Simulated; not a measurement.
TlF in the zincblende structure (r2SCAN geometry), in the program:

Space group F-43m (No. 216). a = 6.026 Å, b = 6.026 Å, c = 6.026 Å, α = 90.00°, β = 90.00°, γ = 90.00°

| atom | site | symmetry | x | y | z |
| --- | --- | --- | --- | --- | --- |
| Tl | 4a | -43m | 0.0000 | 0.0000 | 0.0000 |
| F | 4d | -43m | 0.2500 | 0.2500 | 0.7500 |

G0W0@PBE with 205 empty bands, a screening cutoff of 140 eV and a 4×4×4 mesh (PAW, contour deformation) gives 4.581 eV over the mesh points, from a PBE gap of 3.017 eV; it sums over 215 bands with 181 plane waves in the screening and a wave cutoff of 420 eV. The G0W0 figures hold for the stated bands, cutoff and mesh and aren't extrapolated. No spin polarisation and no zero-point or thermal motion; the cell was built from a prototype and may be hypothetical.

Q: Estimate the gap with empty bands 88, screening cutoff 80 eV.

A: 4.459 eV (-0.122 eV), from a Kohn-Sham gap of 3.017 eV.

Q: Another run gave a Kohn-Sham gap of 3.017 eV and a G0W0 gap of 4.690 eV, summing over 387 bands with 339 plane waves in the screening and a wave cutoff of 420 eV. What was changed?

A: Empty bands 377, screening cutoff 210 eV. The counts of bands and plane waves show that both rose or fell; the cutoff follows only within a few eV.

Q: Estimate the gap with starting point r2SCAN, with them a wave cutoff of 500 eV.

A: 4.765 eV (+0.184 eV), from a Kohn-Sham gap of 3.312 eV.

Q: Estimate the gap with starting point LDA.

A: 4.639 eV (+0.058 eV), from a Kohn-Sham gap of 2.886 eV.

Spin-orbit coupling is left out; in compounds of Pb, Bi, Tl or Hg it can lower a gap by up to about 1 eV, split its edges or invert the bands.

With a shallow d shell on the cation, G0W0 converges slowly in bands and cutoff, so these values are in doubt.

Timing: 5 timed runs behind this (inputs of 2 atoms) took 7.8 s to 2 min of wall time each (median 32 s), on 2 threads of Intel Xeon Platinum 8375C (Ice Lake). Launch command: `dft run input.yaml --threads 2 --pin off --max-ram 3686MiB --backend cpu --events-out ev --progress --plain --runs-dir out`. The hosts were shared, so the times are rough. The program was a development build.
